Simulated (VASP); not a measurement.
# Sn (Fd-3m) in VASP: notebook

Runs on Sn. Level: PBEsol. Tasks: relaxation of cell and atoms.

All numbers are computed with VASP 6.6.1; they aren't measurements. Logs are shortened: lines on timing, memory, paths and dates and some standing lists are left out, and cuts for length are marked.

### Step 1. The crystal as given

The structure is cubic, space group Fd-3m (No. 227). The conventional cell has a = 6.467 Å, b = 6.467 Å, c = 6.467 Å, α = 90.00°, β = 90.00°, γ = 90.00°. Around Sn (site symmetry -43m) lie 4 Sn at 2.80 Å.

The cell was built by a generator and needn't be a form met in nature.

### Step 2. Relaxation of cell and atoms, PBEsol

File INCAR:

```
ALGO = Normal ; EDIFF = 1E-6
EDIFFG = -0.01 ; ENCUT = 600
GGA = PS ; IBRION = 2
ISIF = 3 ; ISMEAR = 0
KPAR = 2 ; LASPH = True
LCHARG = False ; LREAL = False
LWAVE = False ; NELM = 80
NSW = 90 ; PREC = Accurate
SIGMA = 0.03
```

File KPOINTS:

```
k-points
0
Gamma
  10 10 10
```

File POSCAR:

```
Sn
1.0
    0.0000000000      3.2333428000      3.2333428000
    3.2333428000      0.0000000000      3.2333428000
    3.2333428000      3.2333428000      0.0000000000
Sn
2
Direct
    0.0000000000      0.0000000000      0.0000000000
    0.2500000000      0.2500000000      0.2500000000
```

Potentials or basis: VASP PAW PBE potentials, release 64 (Sn_d).

On the command line:

```
cat potpaw_PBE.64/Sn_d/POTCAR > POTCAR
mpirun -np 2 vasp_std > vasp.out
```

OUTCAR:

```text
EDIFF = 1E-6
   EDIFFG = -0.01
   ENCUT = 600
   GGA = PS
   IBRION = 2
   ISIF = 3
   ISMEAR = 0
   LASPH = True
   LREAL = False
   NELM = 80
   NSW = 90
   PREC = Accurate

 ion  position               nearest neighbor table
   1  0.000  0.000  0.000-   2 2.80   2 2.80   2 2.80   2 2.80
   2  0.250  0.250  0.250-   1 2.80   1 2.80   1 2.80   1 2.80

  LATTYP: Found a face centered cubic cell.
 ALAT       =     6.4666856000

  Lattice vectors:

 A1 = (   0.0000000000,   3.2333428000,   3.2333428000)
 A2 = (   3.2333428000,   0.0000000000,   3.2333428000)
 A3 = (   3.2333428000,   3.2333428000,   0.0000000000)

Analysis of symmetry for initial positions (statically):
=====================================================================
 Subroutine PRICEL returns:
 Original cell was already a primitive cell.

 Routine SETGRP: Setting up the symmetry group for a
 face centered cubic supercell.

 Subroutine GETGRP returns: Found 48 space group operations
 (whereof 24 operations were pure point group operations)
 out of a pool of 48 trial point group operations.

The static configuration has the point symmetry T_d .
 The point group associated with its full space group is O_h .

Analysis of symmetry for dynamics (positions and initial velocities):
=====================================================================
 Subroutine PRICEL returns:
 Original cell was already a primitive cell.

 Routine SETGRP: Setting up the symmetry group for a
 face centered cubic supercell.

 Subroutine GETGRP returns: Found 48 space group operations
 (whereof 24 operations were pure point group operations)
 out of a pool of 48 trial point group operations.

The dynamic configuration has the point symmetry T_d .
 The point group associated with its full space group is O_h .

 Subroutine INISYM returns: Found 48 space group operations
 (whereof 24 operations are pure point group operations),
 and found     1 'primitive' translations

----------------------------------------------------------------------------------------

                                     Primitive cell

  volume of cell :      67.6060

  direct lattice vectors                    reciprocal lattice vectors
     0.000000000  3.233342800  3.233342800    -0.154638723  0.154638723  0.154638723
     3.233342800  0.000000000  3.233342800     0.154638723 -0.154638723  0.154638723
     3.233342800  3.233342800  0.000000000     0.154638723  0.154638723 -0.154638723

  length of vectors
     4.572637240  4.572637240  4.572637240     0.267842124  0.267842124  0.267842124

  position of ions in fractional coordinates (direct lattice)
     0.000000000  0.000000000  0.000000000
     0.250000000  0.250000000  0.250000000

  ion indices of the primitive-cell ions
   primitive index   ion index
                 1           1
                 2           2

----------------------------------------------------------------------------------------

 KPOINTS: k-points

Automatic generation of k-mesh.
 Grid dimensions read from file:
 generate k-points for:   10   10   10

 Generating k-lattice:

  Cartesian coordinates                     Fractional coordinates (reciprocal lattice)
    -0.015463872  0.015463872  0.015463872     0.100000000  0.000000000  0.000000000
     0.015463872 -0.015463872  0.015463872     0.000000000  0.100000000  0.000000000
     0.015463872  0.015463872 -0.015463872     0.000000000  0.000000000  0.100000000

  Length of vectors
     0.026784212  0.026784212  0.026784212

  Shift w.r.t. Gamma in fractional coordinates (k-lattice)
     0.000000000  0.000000000  0.000000000

 Subroutine IBZKPT returns following result:
 ===========================================

 Found     47 irreducible k-points:

 Following reciprocal coordinates:
            Coordinates               Weight
  0.000000  0.000000  0.000000      1.000000
  0.100000  0.000000  0.000000      8.000000
  0.200000  0.000000  0.000000      8.000000
  0.300000  0.000000  0.000000      8.000000
  0.400000  0.000000  0.000000      8.000000
  0.500000  0.000000  0.000000      4.000000
[... 16 lines left out ...]
  0.300000  0.300000  0.000000      6.000000
  0.400000  0.300000  0.000000     24.000000
 [... further k-points ...]
   k-points           NKPTS =     47   k-points in BZ     NKDIM =     47   number of bands    NBANDS=     18
   number of dos      NEDOS =    301   number of ions     NIONS =      2
   total plane-waves  NPLWV =  64000
   dimension x,y,z NGX =    40 NGY =   40 NGZ =   40
   dimension x,y,z NGXF=    80 NGYF=   80 NGZF=   80
   ions per type =               2
   NGX,Y,Z   is equivalent  to a cutoff of  14.54, 14.54, 14.54 a.u.
   NGXF,Y,Z  is equivalent  to a cutoff of  29.09, 29.09, 29.09 a.u.
 SYSTEM =  unknown system
   PREC   = accura    normal or accurate (medium, high low for compatibility)
   ISTART =      0    job   : 0-new  1-cont  2-samecut
   ICHARG =      2    charge: 1-file 2-atom 10-const
   ISPIN  =      1    spin polarized calculation?
   LNONCOLLINEAR =      F non collinear calculations
   LSORBIT =      F    spin-orbit coupling
   LASPH  =      T    aspherical Exc in radial PAW
   ENCUT  =  600.0 eV  44.10 Ry    6.64 a.u.   9.13  9.13  9.13*2*pi/ulx,y,z
   NELM   =     80;   NELMIN=  2; NELMDL= -5     # of ELM steps
   EDIFF  = 0.1E-05   stopping-criterion for ELM
   LREAL  =      F    real-space projection
   EDIFFG = -.1E-01   stopping-criterion for IOM
   NSW    =     90    number of steps for IOM
   IBRION =      2    ionic relax: 0-MD 1-quasi-New 2-CG
   NFREE  =      1    steps in history (QN), initial steepest desc. (CG)
   ISIF   =      3    stress and relaxation
   ISYM   =      2    0-nonsym 1-usesym 2-fastsym
   POTIM  = 0.5000    time-step for ionic-motion
   TEBEG  =    0.0;   TEEND  =   0.0 temperature during run
   PSTRESS=    0.0 pullay stress
   NELECT =      28.0000    total number of electrons
   NUPDOWN=      -1.0000    fix difference up-down
   EMIN   =  10.00;   EMAX   =-10.00  energy-range for DOS
   EFERMI =   0.00;   METHOD = LEGACY
   ISMEAR =     0;   SIGMA  =   0.03  broadening in eV -4-tet -1-fermi 0-gaus
   EFERMI_NEDOS =   21; number of points for ismear=-14 and -15
   IALGO  =     38    algorithm
   IMIX   =      4    mixing-type and parameters
     AMIX     =   0.40;   BMIX     =  1.00
     AMIX_MAG =   1.60;   BMIX_MAG =  1.00
  volume/ion in A,a.u.               =      33.80       228.11
  Fermi-wavevector in a.u.,A,eV,Ry     =   1.220298  2.306028 20.260793  1.489126
  Thomas-Fermi vector in A             =   2.355520
   LORBIT       =      0    0 simple, 1 ext, 2 COOP (PROOUT), +10 PAW based schemes
   GGA     = PS    functional components
   LHFCALC =     F    Hartree Fock is set to
   AEXX    =    0.0000 exact exchange contribution
   IVDW    =     0    specifies the selected vdW correction
   LEPSILON=     F    determine dielectric tensor
   LRPA    =     F    only Hartree local field effects (RPA)
 conjugate gradient relaxation of ions
 non-spin polarized calculation
 Gauss-broadening in eV      SIGMA  =   0.03
  energy-cutoff  :      600.00
  volume of cell :       67.61
 maximum number of plane-waves:      2279
 NGX is ok and might be reduce to    40
   NGX = 19   NGY = 19   NGZ = 19

--------------------------------------- Ionic step        1  -------------------------------------------

 number of electron      28.0000005 magnetization

 Free energy of the ion-electron system (eV)
  ---------------------------------------------------
  ext. energy  EPLUGINS =         0.00000000
  ---------------------------------------------------
  free energy    TOTEN  =        -8.45316447 eV

  energy without entropy =       -8.45309432  energy(sigma->0) =       -8.45312940

------------------------ aborting loop because EDIFF is reached ----------------------------------------

  FORCE on cell =-STRESS in cart. coord.  units (eV):
  Direction    XX          YY          ZZ          XY          YZ          ZX
  --------------------------------------------------------------------------------------
  -------------------------------------------------------------------------------------
  Total        0.6209366      0.6209366      0.6209366     -0.0000000      0.0000000      0.0000000
  in kB       14.7154167     14.7154167     14.7154167     -0.0000000      0.0000000      0.0000000
  external PRESSURE =      14.7154167 kB  Pullay stress =       0.0000000 kB
[... 57 lines left out ...]
  energy  without entropy=       -8.4614159661  energy(sigma->0) =       -8.46158200

--------------------------------------- Ionic step        3  -------------------------------------------

 number of electron      28.0000003 magnetization

 Free energy of the ion-electron system (eV)
  ---------------------------------------------------
  ext. energy  EPLUGINS =         0.00000000
  ---------------------------------------------------
  free energy    TOTEN  =        -8.46304511 eV

  energy without entropy =       -8.46283448  energy(sigma->0) =       -8.46293979

 E-fermi :   5.1834     XC(G=0):  -8.9695

 val. band max:        5.1576733657   @ k =   0.1000   0.0000   0.0000
 cond. band min:       5.2192190260   @ k =   0.4000   0.0000   0.0000
 fundamental gap:      0.0615456602
 Fermi energy:         5.1834320136

 k-point     1 :       0.0000    0.0000    0.0000
  band No.  band energies     occupation
      1     -16.2969      2.00000
      2     -16.2969      2.00000
      3     -16.2969      2.00000
      4     -16.2395      2.00000
      5     -16.2395      2.00000
      6     -15.9454      2.00000
[... 10 lines left out ...]
     17       7.4071      0.00000
     18       7.4071      0.00000
[... 466 lines left out ...]
      2     -16.3371      2.00000
      3     -16.2683      2.00000
      4     -16.1559      2.00000
      5     -16.1237      2.00000
      6     -16.0977      2.00000
[... 10 lines left out ...]
     17      10.6081      0.00000
     18      11.1023      0.00000

 [... further k-points ...]

------------------------ aborting loop because EDIFF is reached ----------------------------------------

  FORCE on cell =-STRESS in cart. coord.  units (eV):
  Direction    XX          YY          ZZ          XY          YZ          ZX
  --------------------------------------------------------------------------------------
  -------------------------------------------------------------------------------------
  Total       -0.0019575     -0.0019575     -0.0019575      0.0000000      0.0000000     -0.0000000
  in kB       -0.0449059     -0.0449059     -0.0449059      0.0000000      0.0000000     -0.0000000
  external PRESSURE =      -0.0449059 kB  Pullay stress =       0.0000000 kB
[... 17 lines left out ...]
  FREE ENERGIE OF THE ION-ELECTRON SYSTEM (eV)
  ---------------------------------------------------
  free  energy   TOTEN  =        -8.4630451064 eV

  energy  without entropy=       -8.4628344794  energy(sigma->0) =       -8.46293979

 reached required accuracy - stopping structural energy minimisation
```

Run time: 47 s. Hardware: 2 MPI ranks of Intel Xeon 6975P-C (Granite Rapids), shared host; peak memory 0.27 GiB.

What came out:

- Free energy: -8.4630 eV
- Relaxed volume: 34.92 Å³/atom
- Relaxed cell: a = 4.622 Å, b = 4.622 Å, c = 4.622 Å, α = 60.00°, β = 60.00°, γ = 60.00°
- Space group after relaxing (to 0.05 Å): Fd-3m (No. 227)
- Energy gained by relaxing: 4.9 meV/atom
- Ionic steps: 3
- Pressure after relaxing: 0.0 GPa
- Band gap on the k mesh: none (metal or under the smearing width)

The path:
```tsv
step	energy change (eV)	largest force (eV/Å)	pressure (GPa)	volume (Å³)
1	0.0000	0.0000	1.47	67.61
2	-0.0086	0.0000	-0.46	70.69
3	-0.0099	0.0000	0.00	69.84
```

Final structure:
```xyz
2
Lattice="0.0000 3.2686 3.2686 3.2686 0.0000 3.2686 3.2686 3.2686 0.0000" Properties=species:S:1:pos:R:3 pbc="T T T"
Sn    0.0000    0.0000    0.0000
Sn    1.6343    1.6343    1.6343
```

Caveat: the PAW data sets were made with another functional, which shifts forces and pressure a little.

### Step 3. Relaxation of cell and atoms, PBEsol

This run uses another cell than the first one, of 34.92 Å³/atom, 1.033 times its volume.

Changes to INCAR since step 2:

```diff
@@ -1,3 +1,3 @@
-ALGO = Normal ; EDIFF = 1E-6
-EDIFFG = -0.01 ; ENCUT = 600
+ALGO = Normal ; EDIFF = 1E-7
+EDIFFG = -0.005 ; ENCUT = 600
 GGA = PS ; IBRION = 2
```

KPOINTS is that of step 2.

File POSCAR:

```
Sn                                      
1.0
   -0.0000000000      3.2685833788      3.2685833788
    3.2685833788      0.0000000000      3.2685833788
    3.2685833788      3.2685833788      0.0000000000
  Sn            
     2
Direct
     0.0000000000000000    0.0000000000000000    0.0000000000000000
     0.2500000000000000    0.2500000000000000    0.2500000000000000
```

Potentials or basis: VASP PAW PBE potentials, release 64 (Sn_d).

On the command line:

```
cat potpaw_PBE.64/Sn_d/POTCAR > POTCAR
mpirun -np 2 vasp_std > vasp.out
```

Run time: 22 s. Hardware: 2 MPI ranks of Intel Xeon 6975P-C (Granite Rapids), shared host; peak memory 0.25 GiB.

It converged, with:

| Property | Result |
| --- | --- |
| Free energy | -8.4633 eV |
| Pressure after relaxing | 0.0 GPa |
| Band gap on the k mesh | none (metal or under the smearing width) |

Final structure:
```
CELL_PARAMETERS angstrom
0.00000 3.26858 3.26858
3.26858 0.00000 3.26858
3.26858 3.26858 0.00000
ATOMIC_POSITIONS crystal
Sn 0.00000 0.00000 0.00000
Sn 0.25000 0.25000 0.25000
```

Levels at points of the mesh, in eV from the Fermi level:
| k point | band 12 | band 13 | band 14 | band 15 | band 16 | band 17 |
| --- | --- | --- | --- | --- | --- | --- |
| (0.00, 0.00, 0.00) | -0.77 | 0.16 | 0.16 | 0.16 | 2.22 | 2.22 |
| (0.50, 0.00, 0.00) | -6.16 | -1.01 | -1.01 | -0.03 | 3.28 | 3.28 |
| (0.50, 0.50, 0.00) | -7.38 | -2.32 | -2.32 | 0.86 | 0.86 | 7.65 |

Caveat: the relaxation stopped at its first step, so nothing moved; the PAW data sets were made with another functional, which shifts forces and pressure a little.

### Step 4. Relaxation of cell and atoms, PBEsol

File INCAR:

```
SYSTEM = Sn
PREC     = Accurate       ! precision mode
ENCUT    = 600            ! plane-wave cutoff, eV
EDIFF    = 1E-6           ! SCF threshold, eV
ISMEAR   = 0              ! smearing method
SIGMA    = 0.03           ! smearing width, eV
LREAL    = .False.        ! projectors in reciprocal space
LASPH    = .True.         ! aspherical terms in the spheres
NELM     = 80             ! most SCF steps
ALGO     = Normal         ! electronic algorithm
ISIF     = 3              ! what is computed and relaxed
LWAVE    = .False.        ! write WAVECAR
LCHARG   = .False.        ! write CHGCAR
GGA      = PS             ! functional
IBRION   = 2              ! ionic algorithm
NSW      = 90             ! ionic steps
EDIFFG   = -0.01          ! ionic threshold
```

File KPOINTS:

```
regular mesh
0
Gamma
  10 10 10
  0 0 0
```

File POSCAR:

```
Sn
1.0
    0.0000000000      3.2333428000      3.2333428000
    3.2333428000      0.0000000000      3.2333428000
    3.2333428000      3.2333428000      0.0000000000
Sn
2
Direct
    0.0000000000      0.0000000000      0.0000000000
    0.2500000000      0.2500000000      0.2500000000
```

On the command line:

```
cat potpaw_PBE.64/Sn_d/POTCAR > POTCAR
mpirun -np 1 vasp_std > vasp.out
```

It took 61 s on 1 thread of Intel Xeon 6975P-C (Granite Rapids), shared host; peak memory 0.27 GiB.

It converged, with:

| Quantity | Value |
| --- | --- |
| Free energy | -8.4630 eV |
| Relaxed volume | 34.92 Å³/atom |
| Relaxed cell | a = 4.622 Å, b = 4.622 Å, c = 4.622 Å, α = 60.00°, β = 60.00°, γ = 60.00° |
| Space group after relaxing (to 0.05 Å) | Fd-3m (No. 227) |
| Energy gained by relaxing | 4.9 meV/atom |
| Ionic steps | 3 |
| Pressure after relaxing | 0.0 GPa |
| Band gap on the k mesh | none (metal or under the smearing width) |

Step by step:
```csv
step,energy change (eV),largest force (eV/Å),pressure (GPa),volume (Å³)
1,0.0000,0.0000,1.47,67.61
2,-0.0086,0.0000,-0.46,70.69
3,-0.0099,0.0000,0.00,69.84
```

Final structure:
```xyz
2
Lattice="0.0000 3.2686 3.2686 3.2686 0.0000 3.2686 3.2686 3.2686 0.0000" Properties=species:S:1:pos:R:3 pbc="T T T"
Sn    0.0000    0.0000    0.0000
Sn    1.6343    1.6343    1.6343
```

Levels at points of the mesh, in eV from the Fermi level:
| k point | band 10 | band 11 | band 12 | band 13 | band 14 | band 15 | band 16 | band 17 | band 18 |
| --- | --- | --- | --- | --- | --- | --- | --- | --- | --- |
| (0.00, 0.00, 0.00) | -21.12 | -10.41 | -0.77 | 0.16 | 0.16 | 0.16 | 2.22 | 2.22 | 2.22 |
| (0.50, 0.00, 0.00) | -21.08 | -8.83 | -6.16 | -1.01 | -1.01 | -0.03 | 3.28 | 3.28 | 5.62 |
| (0.50, 0.50, 0.00) | -21.06 | -7.38 | -7.38 | -2.32 | -2.32 | 0.86 | 0.86 | 7.65 | 7.65 |

Caveat: the PAW data sets were made with another functional, which shifts forces and pressure a little.

(Part 1 of 2 ends here.)
